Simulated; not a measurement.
**Calculated field gradients at the nuclei for Na2WO4**

The cell is a structure deposited in the COD, ions relaxed with PBE at fixed cell.

```cif
data_Na2WO4
_symmetry_space_group_name_H-M 'Fd-3m:1'
_symmetry_Int_Tables_number 227
_cell_length_a 9.1297
_cell_length_b 9.1297
_cell_length_c 9.1297
_cell_angle_alpha 90.000
_cell_angle_beta 90.000
_cell_angle_gamma 90.000
loop_
_atom_site_label
_atom_site_type_symbol
_atom_site_symmetry_multiplicity
_atom_site_Wyckoff_symbol
_atom_site_fract_x
_atom_site_fract_y
_atom_site_fract_z
Na Na 16 c 0.6250 0.6250 0.1250
W W 8 b 0.0000 0.0000 0.5000
O O 32 e 0.8865 0.8865 0.3865
```

One atom of each set is listed; the run and its k-mesh use a cell of 14 atoms with edges of 6.46, 6.46, 6.46 Å.

The numbers come from a DFT calculation (r2SCAN, plane waves and PAW, scalar-relativistic, 500 eV cutoff, Γ-centred 4×4×4 k-points, Fermi–Dirac smearing 0.02 eV).

C_Q = eQV_zz/h, which is 24.18 MHz for Q = 1 b and V_zz = 10²¹ V/m²; η = (V_xx − V_yy)/V_zz. ν_Q = 3|C_Q|/[2I(2I − 1)].

23Na: I = 3/2, Q = 104.0 mb; 17O: I = 5/2, Q = -25.58 mb. Nuclear quadrupole moments: year-2017 set (Pyykkö).

| site | atoms | first shell | C_Q (MHz) | η | ν_Q (MHz) |
| --- | --- | --- | --- | --- | --- |
| Na | 4 | 6 O at 2.39 Å | 2.40 | 0.00 | 1.20 |
| O | 8 | 1 W at 1.79 Å; also 3 Na at 2.39 Å | -1.43 | 0.00 | 0.214 |

An axis of threefold or higher order runs through Na and O, so V_zz lies along it and η is zero.

W has no stable isotope with a ground-state quadrupole moment in the table, so these sites are left out.

The largest force is 0.5 eV/Å, so the atoms aren't at the calculated equilibrium and relaxing them would move these values. Without spin–orbit coupling the gradients at and beside W can be off by some per cent, at some sites by more.

The run took 19 s of wall time (19 s of CPU time) and 0.98 GiB at its peak, on 1 thread of Arm Neoverse V2 (aarch64; 8 cores open to the job, memory cap 2.5 GiB, no GPU), a shared host with a load of 0.3 a core.
